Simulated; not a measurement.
## linear Au chain: how converged is the conductance?

How cheap may the settings be?

Method: DFT PBE, plane waves, PAW; relaxation of a chain's period, in the first sound run; inputs show where later runs differ.

Most raw output is cut from this account.

### 1. The starting structure

The cell holds 1 atom: 1 Au. Its edges and angles: a = 7.500 Å, b = 7.500 Å, c = 2.530 Å, α = 90.0°, β = 90.0°, γ = 90.0°. Vacuum lies along a and b. The structure's axis is c.

### 2. The relaxed wire

Band widths follow the bond lengths, so the chain is relaxed first. The atoms and the third cell vector are free; the box across stays fixed as vacuum. Moments are seeded so that a magnetic state can form if it lies lower. A Fermi-Dirac smearing is set since the result may be a metal. The pressure printed is a third of the stress's trace over the whole box, vacuum included; only the stress along the axis is relaxed.

input.yaml

```yaml
crystal:
  lattice:
    - [7.5, 0.0, 0.0]
    - [0.0, 7.5, 0.0]
    - [0.0, 0.0, 2.5296]
  atoms:
    - { symbol: Au, position: [0.5, 0.5, 0.0], spin: 0.5 }
magnetization:
  spin_polarized: true
kpoints:
  mp_grid: { grid: [1, 1, 32] }
scf:
  occupations: { method: fermi_dirac, width: 0.05 }
hamiltonian:
  xc: pbe
relax:
  cell: { fix: [a, b, alpha, beta, gamma] }
  max_steps: 60
```

The run is started by

```bash
$ dft run input.yaml --threads 4 --pin off --max-ram 8192MiB --backend cpu --events-out ev --progress --plain --runs-dir out
```

Wall time 5.2 s (4 threads of Arm Neoverse V2, shared host); peak memory 0.39 GiB; 19 s of CPU time.

Step by step:

```
step  energy less that of the first step (eV)  largest force component (eV/Å)  pressure (GPa)  volume (Å³)
   1                                   0.0000                          0.0000            0.34       142.29
   2                                  -0.0103                          0.0000           -0.01       144.81
   3                                  -0.0105                          0.0000           -0.05       145.20
  4*                                  -0.0106                          0.0000           -0.05       145.20
```

Relaxation steps marked * repeat the geometry before them on a plane-wave basis chosen anew for their cell, so energy and pressure can jump there.

```
cell as run  before  after  change
      c (Å)   2.530  2.581  +2.0 %
```

Final coordinates:

```xyz
1
Lattice="7.5000 0.0000 0.0000 0.0000 7.5000 0.0000 0.0000 0.0000 2.5814" Properties=species:S:1:pos:R:3
Au    3.7500    3.7500    0.0000
```

Numbers from this step:

```
energy at zero smearing    : -13147.8506 eV
cell length along the wire : 2.581 Å
```

The cell's length comes to 2.581 Å with no moment.

### 3. Transmission, lattice sites 14, setting base run

This step: DFT PBE, plane waves, PAW; transmission of a junction in a chain.

System of this step: linear Au chain, one atom replaced by S. The cell holds 14 atoms: 13 Au and 1 S. Its edges and angles: a = 7.500 Å, b = 7.500 Å, c = 35.581 Å, α = 90.0°, β = 90.0°, γ = 90.0°. Vacuum lies along a and b. The structure's axis is c.

The base run has 14 atoms, a box of 7.5 Å, 420 eV and a smearing of 0.05 eV. The cell is read as a scatterer between two semi-infinite leads, named by two sites one period apart, and the states in its potential are matched to the leads' at each energy.

input.yaml

```yaml
crystal:
  lattice:
    - [7.5, 0.0, 0.0]
    - [0.0, 7.5, 0.0]
    - [0.0, 0.0, 35.5810579886]
  atoms:
    - { symbol: Au, position: [0.5, 0.5, 0.0] }
    - { symbol: Au, position: [0.5, 0.5, 0.07254875] }
    - { symbol: Au, position: [0.5, 0.5, 0.1450975] }
    - { symbol: Au, position: [0.5, 0.5, 0.21764625] }
    - { symbol: Au, position: [0.5, 0.5, 0.290195] }
    - { symbol: Au, position: [0.5, 0.5, 0.362743751] }
    - { symbol: Au, position: [0.5, 0.5, 0.435292501] }
    - { symbol: S, position: [0.5, 0.5, 0.5] }
    - { symbol: Au, position: [0.5, 0.5, 0.564707499] }
    - { symbol: Au, position: [0.5, 0.5, 0.637256249] }
    - { symbol: Au, position: [0.5, 0.5, 0.709805] }
    - { symbol: Au, position: [0.5, 0.5, 0.78235375] }
    - { symbol: Au, position: [0.5, 0.5, 0.8549025] }
    - { symbol: Au, position: [0.5, 0.5, 0.92745125] }
kpoints:
  mp_grid: { grid: [1, 1, 4] }
scf:
  occupations: { method: fermi_dirac, width: 0.05 }
hamiltonian:
  xc: pbe
output:
  transmission:
    e_range: [-2, 2]
    de: 0.035
    kmesh: [1, 1]
    reduced_basis: true
    leads: [[13, 0]]
  write_potential: true
  write_density: true
  volumetric_format: npy
```

Run time: 59 s. Hardware: 4 threads; peak memory 3.9 GiB.

This run has no spin polarisation although its electron count is odd.

This step gave:

```
energy at zero smearing                                      : -171823.7901 eV
transmission at the energy nearest the Fermi level, one spin : 0.8625
channels at the energy nearest the Fermi level, one spin     : 3
step of the lead's Hamiltonian                               : 36.9 meV
conductance of the lead as this run defines it               : 1.998 G₀
conductance of the junction                                  : 0.8578 G₀
```

Table of transmission, one spin by energy, zero at the Fermi level:

```
energy (eV)  transmission, one spin
     -2.000                    1.43
     -1.790                    1.38
     -1.615                    1.29
     -1.405                    1.57
     -1.195                   0.742
     -1.090                    1.65
     -0.985                    1.25
     -0.810                    1.02
     -0.600                    1.17
     -0.425                    1.27
     -0.390                    1.27
     -0.215                    1.18
     -0.005                   0.862
      0.205                   0.651
      0.415                   0.593
      0.590                   0.560
      0.800                   0.540
      1.010                   0.532
      1.185                   0.531
      1.395                   0.532
      1.605                   0.533
      1.815                   0.530
```

Open channels of the lead, one spin against energy, zero at the Fermi level:

energy (eV), open channels of the lead, one spin and a bar from the least value:
```
    -2.00       3.00 ############
    -1.90       3.00 ############
    -1.79       3.00 ############
    -1.69       3.00 ############
    -1.58       3.00 ############
    -1.48       3.00 ############
    -1.37       5.00 ########################
    -1.23       5.00 ########################
    -1.12       5.00 ########################
    -1.02       6.00 ##############################
    -0.92       6.00 ##############################
    -0.81       4.00 ##################
    -0.70       4.00 ##################
    -0.60       4.00 ##################
    -0.49       4.00 ##################
    -0.39       4.00 ##################
    -0.28       4.00 ##################
    -0.18       4.00 ##################
    -0.07       3.00 ############
    -0.01       3.00 ############
     0.07       1.00 
     0.17       1.00 
     0.28       1.00 
     0.38       1.00 
     0.48       1.00 
     0.59       1.00 
     0.69       1.00 
     0.80       1.00 
     0.91       1.00 
     1.01       1.00 
     1.11       1.00 
     1.22       1.00 
     1.36       1.00 
     1.47       1.00 
     1.57       1.00 
     1.68       1.00 
     1.78       1.00 
     1.89       1.00 
     1.99       1.00
```

By hand: the program gives 1.1815 × 10^14 S/m² over the cell's cross-section of 56.25 Å² = 5.625 × 10^-19 m², so one cell conducts 6.646 × 10^-5 S. Divided by G0 = 2e²/h = 7.748 × 10^-5 S this is 0.858 G0, a resistance of 15.0 kΩ.

The conductance is 0.858 G₀, with 3 channels a spin open in the lead. The lead alone conducts 2.00 G₀, not 3, since a band edge lies within the thermal window. The lead's Hamiltonian steps by 36.9 meV, which the program calls too much for a lead. The largest term of the program's error estimate is 29 %.

### 4. Transmission between the leads, lattice sites 8, k-mesh 1×1×6

System of this step: linear Au chain, one atom replaced by S. The cell holds 8 atoms: 7 Au and 1 S. Cell: a = 7.500 Å, b = 7.500 Å, c = 20.093 Å, α = 90.0°, β = 90.0°, γ = 90.0°. Vacuum lies along a and b. The structure's axis is c.

From the base run, the number of lead atoms is changed: the potential has to level off between the scatterer and its image for the ends to act as leads. Against the base run, the mesh along the wire has 6 points against 4.

input.yaml

```yaml
crystal:
  lattice:
    - [7.5, 0.0, 0.0]
    - [0.0, 7.5, 0.0]
    - [0.0, 0.0, 20.0928902792]
  atoms:
    - { symbol: Au, position: [0.5, 0.5, 0.0] }
    - { symbol: Au, position: [0.5, 0.5, 0.128471377] }
    - { symbol: Au, position: [0.5, 0.5, 0.256942754] }
    - { symbol: Au, position: [0.5, 0.5, 0.385414131] }
    - { symbol: S, position: [0.5, 0.5, 0.5] }
    - { symbol: Au, position: [0.5, 0.5, 0.614585869] }
    - { symbol: Au, position: [0.5, 0.5, 0.743057246] }
    - { symbol: Au, position: [0.5, 0.5, 0.871528623] }
kpoints:
  mp_grid: { grid: [1, 1, 6] }
scf:
  occupations: { method: fermi_dirac, width: 0.05 }
hamiltonian:
  xc: pbe
output:
  transmission:
    e_range: [-2, 2]
    de: 0.035
    kmesh: [1, 1]
    reduced_basis: true
    leads: [[7, 0]]
  write_potential: true
  write_density: true
  volumetric_format: npy
```

The job ended after 32 s (4 threads; peak memory 1.9 GiB).

The run finished; it serves as a test, and its numbers are not taken as the result.

### 5. Transmission between the leads, lattice sites 10, k-mesh 1×1×5

System of this step: linear Au chain, one atom replaced by S. The cell holds 10 atoms: 9 Au and 1 S. Cell: a = 7.500 Å, b = 7.500 Å, c = 25.256 Å, α = 90.0°, β = 90.0°, γ = 90.0°. Vacuum lies along a and b. The structure's axis is c.

From the base run, the number of lead atoms is changed: the potential has to level off between the scatterer and its image for the ends to act as leads. Against the base run, the mesh along the wire has 5 points against 4.

input.yaml

```yaml
crystal:
  lattice:
    - [7.5, 0.0, 0.0]
    - [0.0, 7.5, 0.0]
    - [0.0, 0.0, 25.255612849]
  atoms:
    - { symbol: Au, position: [0.5, 0.5, 0.0] }
    - { symbol: Au, position: [0.5, 0.5, 0.10220941] }
    - { symbol: Au, position: [0.5, 0.5, 0.20441882] }
    - { symbol: Au, position: [0.5, 0.5, 0.30662823] }
    - { symbol: Au, position: [0.5, 0.5, 0.408837639] }
    - { symbol: S, position: [0.5, 0.5, 0.5] }
    - { symbol: Au, position: [0.5, 0.5, 0.591162361] }
    - { symbol: Au, position: [0.5, 0.5, 0.69337177] }
    - { symbol: Au, position: [0.5, 0.5, 0.79558118] }
    - { symbol: Au, position: [0.5, 0.5, 0.89779059] }
kpoints:
  mp_grid: { grid: [1, 1, 5] }
scf:
  occupations: { method: fermi_dirac, width: 0.05 }
hamiltonian:
  xc: pbe
output:
  transmission:
    e_range: [-2, 2]
    de: 0.035
    kmesh: [1, 1]
    reduced_basis: true
    leads: [[9, 0]]
  write_potential: true
  write_density: true
  volumetric_format: npy
```

It took 39 s on 4 threads; peak memory 2.2 GiB; 2.4 min of CPU time.

The two runs compared:

```
                                                    quantity  unsound run  this run  difference
transmission at the energy nearest the Fermi level, one spin       1.1848    1.1029      0.0818
                        step of the lead's Hamiltonian (meV)        131.7      22.8         109
         conductance of the lead as this run defines it (G₀)       2.1792    2.1107      0.0685
                            conductance of the junction (G₀)      0.97558   0.94698      0.0286
```

One result that differs is the step of the lead's Hamiltonian, 132 meV against 22.8 meV.

The conductance is 0.947 G₀, with 3 channels a spin open in the lead; the transmission at the nearest energy alone would give 1.10 G₀, so T(E) varies within the thermal window. The conductance lies +10.4 % from that of the first transmission run. The lead's Hamiltonian steps by 22.8 meV, which the program lets pass, though it counts in the error estimate. The largest term of the program's error estimate is 26 %.

### 6. Transmission, lattice sites 22, k-mesh 1×1×3

System of this step: linear Au chain, one atom replaced by S. The cell holds 22 atoms: 21 Au and 1 S. Its edges and angles: a = 7.500 Å, b = 7.500 Å, c = 56.232 Å, α = 90.0°, β = 90.0°, γ = 90.0°. Vacuum lies along a and b. The structure's axis is c.

From the base run, the number of lead atoms is changed: the potential has to level off between the scatterer and its image for the ends to act as leads. Against the base run, the mesh along the wire has 3 points against 4.

input.yaml

```yaml
crystal:
  lattice:
    - [7.5, 0.0, 0.0]
    - [0.0, 7.5, 0.0]
    - [0.0, 0.0, 56.2319482678]
  atoms:
    - { symbol: Au, position: [0.5, 0.5, 0.0] }
    - { symbol: Au, position: [0.5, 0.5, 0.045905599] }
    - { symbol: Au, position: [0.5, 0.5, 0.091811199] }
    - { symbol: Au, position: [0.5, 0.5, 0.137716798] }
    - { symbol: Au, position: [0.5, 0.5, 0.183622397] }
    - { symbol: Au, position: [0.5, 0.5, 0.229527996] }
    - { symbol: Au, position: [0.5, 0.5, 0.275433596] }
    - { symbol: Au, position: [0.5, 0.5, 0.321339195] }
    - { symbol: Au, position: [0.5, 0.5, 0.367244794] }
    - { symbol: Au, position: [0.5, 0.5, 0.413150394] }
    - { symbol: Au, position: [0.5, 0.5, 0.459055993] }
    - { symbol: S, position: [0.5, 0.5, 0.5] }
    - { symbol: Au, position: [0.5, 0.5, 0.540944007] }
    - { symbol: Au, position: [0.5, 0.5, 0.586849606] }
    - { symbol: Au, position: [0.5, 0.5, 0.632755206] }
    - { symbol: Au, position: [0.5, 0.5, 0.678660805] }
    - { symbol: Au, position: [0.5, 0.5, 0.724566404] }
    - { symbol: Au, position: [0.5, 0.5, 0.770472004] }
    - { symbol: Au, position: [0.5, 0.5, 0.816377603] }
    - { symbol: Au, position: [0.5, 0.5, 0.862283202] }
    - { symbol: Au, position: [0.5, 0.5, 0.908188801] }
    - { symbol: Au, position: [0.5, 0.5, 0.954094401] }
kpoints:
  mp_grid: { grid: [1, 1, 3] }
scf:
  occupations: { method: fermi_dirac, width: 0.05 }
hamiltonian:
  xc: pbe
output:
  transmission:
    e_range: [-2, 2]
    de: 0.035
    kmesh: [1, 1]
    reduced_basis: true
    leads: [[21, 0]]
  write_potential: true
  write_density: true
  volumetric_format: npy
```

Elapsed: 1.8 min, on 4 threads; peak memory 6.2 GiB.

The conductance is 0.792 G₀, with 1 channel a spin open in the lead. The conductance lies -7.7 % from that of the first transmission run. The lead's Hamiltonian steps by 18.4 meV, which the program lets pass, though it counts in the error estimate. The largest term of the program's error estimate is 12 %.

### 7. Transmission between the leads, box width 5 Å

System of this step: linear Au chain, one atom replaced by S. The cell holds 14 atoms: 13 Au and 1 S. Its edges and angles: a = 5.000 Å, b = 5.000 Å, c = 35.581 Å, α = 90.0°, β = 90.0°, γ = 90.0°. The structure's axis is c.

From the base run, the box is changed in width: a narrow box couples the chain to its images, a wide one costs plane waves.

input.yaml

```yaml
crystal:
  lattice:
    - [5.0, 0.0, 0.0]
    - [0.0, 5.0, 0.0]
    - [0.0, 0.0, 35.5810579886]
  atoms:
    - { symbol: Au, position: [0.5, 0.5, 0.0] }
    - { symbol: Au, position: [0.5, 0.5, 0.07254875] }
    - { symbol: Au, position: [0.5, 0.5, 0.1450975] }
    - { symbol: Au, position: [0.5, 0.5, 0.21764625] }
    - { symbol: Au, position: [0.5, 0.5, 0.290195] }
    - { symbol: Au, position: [0.5, 0.5, 0.362743751] }
    - { symbol: Au, position: [0.5, 0.5, 0.435292501] }
    - { symbol: S, position: [0.5, 0.5, 0.5] }
    - { symbol: Au, position: [0.5, 0.5, 0.564707499] }
    - { symbol: Au, position: [0.5, 0.5, 0.637256249] }
    - { symbol: Au, position: [0.5, 0.5, 0.709805] }
    - { symbol: Au, position: [0.5, 0.5, 0.78235375] }
    - { symbol: Au, position: [0.5, 0.5, 0.8549025] }
    - { symbol: Au, position: [0.5, 0.5, 0.92745125] }
kpoints:
  mp_grid: { grid: [1, 1, 4] }
scf:
  occupations: { method: fermi_dirac, width: 0.05 }
hamiltonian:
  xc: pbe
output:
  transmission:
    e_range: [-2, 2]
    de: 0.035
    kmesh: [1, 1]
    reduced_basis: true
    leads: [[13, 0]]
  write_potential: true
  write_density: true
  volumetric_format: npy
```

The job ended after 26 s (4 threads; peak memory 1.7 GiB; 96 s of CPU time).

The run finished; it serves as a test, and its numbers are not taken as the result.

Side by side:

```
                                                    quantity    this run   sound run  difference
                                energy at zero smearing (eV)  -171829.37  -171823.79       -5.58
transmission at the energy nearest the Fermi level, one spin      1.2711     0.86247       0.409
                        step of the lead's Hamiltonian (meV)        52.5        36.9        15.6
         conductance of the lead as this run defines it (G₀)      2.4267      1.9982       0.429
                            conductance of the junction (G₀)      1.0986     0.85775       0.241
```

One result that differs is the transmission at the energy nearest the Fermi level, one spin, 1.27 against 0.862.

### 8. Transmission, box width 6 Å

The cell differs from the one that the last finished run ended in (a 5.000 → 6.000 Å, b 5.000 → 6.000 Å).

Edit input.yaml of step 7 so:

```diff
@@ -2,4 +2,4 @@
   lattice:
-    - [5.0, 0.0, 0.0]
-    - [0.0, 5.0, 0.0]
+    - [6.0, 0.0, 0.0]
+    - [0.0, 6.0, 0.0]
     - [0.0, 0.0, 35.5810579886]
```

The job ended after 41 s (4 threads; peak memory 2.6 GiB).

The conductance is 0.913 G₀, with 3 channels a spin open in the lead. The conductance lies +6.4 % from that of the first transmission run. The cell's energy moves by -1.31 eV against the base run, a measure of how much the chain feels its images. The lead's Hamiltonian steps by 43.3 meV, which the program calls too much for a lead. The largest term of the program's error estimate is 34 %.

### 9. Transmission between the leads, box width 10 Å

The cell differs from that of the last finished run only in the vacuum's length (a 6.000 → 10.000 Å, b 6.000 → 10.000 Å).

Edit input.yaml of step 8 so:

```diff
@@ -2,4 +2,4 @@
   lattice:
-    - [6.0, 0.0, 0.0]
-    - [0.0, 6.0, 0.0]
+    - [10.0, 0.0, 0.0]
+    - [0.0, 10.0, 0.0]
     - [0.0, 0.0, 35.5810579886]
```

The job ended after 2.9 min (4 threads; peak memory 6.6 GiB; 6.8 min of CPU time).

The conductance is 0.855 G₀, with 3 channels a spin open in the lead. The conductance lies -0.3 % from that of the first transmission run. The cell's energy moves by +0.18 eV against the base run, a measure of how much the chain feels its images. The lead's Hamiltonian steps by 36.5 meV, which the program calls too much for a lead. The largest term of the program's error estimate is 28 %.

### 10. The open system, 14 atoms, cutoff 250 eV

From the base run, the cutoff is changed: it sets the number of plane waves, and with it time and memory. Against the base run, the cutoff is 250 eV against 420.

Edit input.yaml of step 9 so:

```diff
@@ -2,4 +2,4 @@
   lattice:
-    - [10.0, 0.0, 0.0]
-    - [0.0, 10.0, 0.0]
+    - [7.5, 0.0, 0.0]
+    - [0.0, 7.5, 0.0]
     - [0.0, 0.0, 35.5810579886]
@@ -36 +36,3 @@
   volumetric_format: npy
+basis:
+  ecutwfc: "250 eV"
```

Run time: 31 s. Hardware: 4 threads; peak memory 1.9 GiB.

The run finished; it serves as a test, and its numbers are not taken as the result.

Side by side:

```
                                                    quantity    this run   sound run  difference
                                energy at zero smearing (eV)  -171807.59  -171823.79        16.2
transmission at the energy nearest the Fermi level, one spin     0.69073     0.86247      -0.172
    channels at the energy nearest the Fermi level, one spin           1           3          -2
                        step of the lead's Hamiltonian (meV)        22.3        36.9       -14.6
         conductance of the lead as this run defines it (G₀)      1.0079      1.9982      -0.990
                            conductance of the junction (G₀)     0.68941     0.85775      -0.168
```

One result that differs is the channels at the energy nearest the Fermi level, one spin, 1 against 3.

(Part 1 of 2 ends here.)

[Logs are printed without paths, hosts, clocks, repeated set-up lines and the standing remarks that a program may print on its own settings, such as how far it seeks lower states.]

[Hosts, paths, dates, database ids (printed as entryN), source tags and the programs' standing remarks are cut or masked in the printed files.]
